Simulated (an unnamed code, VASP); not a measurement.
# Two plane-wave programs on BP

```xyz
4
Lattice="3.1908 0.0000 0.0000 -1.5954 2.7633 0.0000 0.0000 0.0000 5.2954" Properties=species:S:1:pos:R:3 pbc="T T T"
B     0.0000    1.8422    0.0023
B     1.5954    0.9211    2.6500
P     0.0000    1.8422    1.9835
P     1.5954    0.9211    4.6312
```

The cell was built by a generator and needn't be a form met in nature.

Alike in both runs: task single point; functional HSE06; k mesh 6 × 6 × 2; no spin polarisation.

|  | VASP | unnamed code |
| --- | --- | --- |
| version | VASP 6.6.1 | unnamed code |
| potentials or method | VASP PAW PBE potentials, release 64 (B, P) | plane waves, PAW |
| plane-wave cutoff (eV) | 520 | 420 |
| occupations | gaussian, width 0.01 eV | fixed |
| valence electrons in the cell | 16 | 16 |

The unnamed code gave:

* gap on the k mesh at the Fermi level (eV): 1.71
* pressure (GPa): -1.3
* largest component of the traceless stress (GPa): 0.35
* rms of the force components (eV/Å): 0.047

Which values does VASP return?

gap on the k mesh at the Fermi level (eV): 1.71; pressure (GPa): -1.8; largest component of the traceless stress (GPa): 0.44; rms of the force components (eV/Å): 0.048.

Atom by atom the forces differ by 0.002 eV/Å (rms over components). The unnamed code warned: «stress_exchange_threshold_loose».

Caveats: the k mesh is coarse (spacing up to 0.59 Å⁻¹), so the values aren't converged, least of all with exact exchange; the PAW data sets were made with another functional, which shifts forces and pressure a little (VASP). A k mesh can miss the band edges.

Run times:

- unnamed code: 4.9 s of wall time on 4 threads (processor not recorded), started by `dft run input.yaml --threads 4 --pin off --max-ram 3686MiB --backend cpu --events-out ev --progress --plain --runs-dir out`.

Each run was timed once on a host shared with other jobs, which can slow it. A time includes anything else that the run computed. The unnamed code was a development build. These times show the scale of the cost.
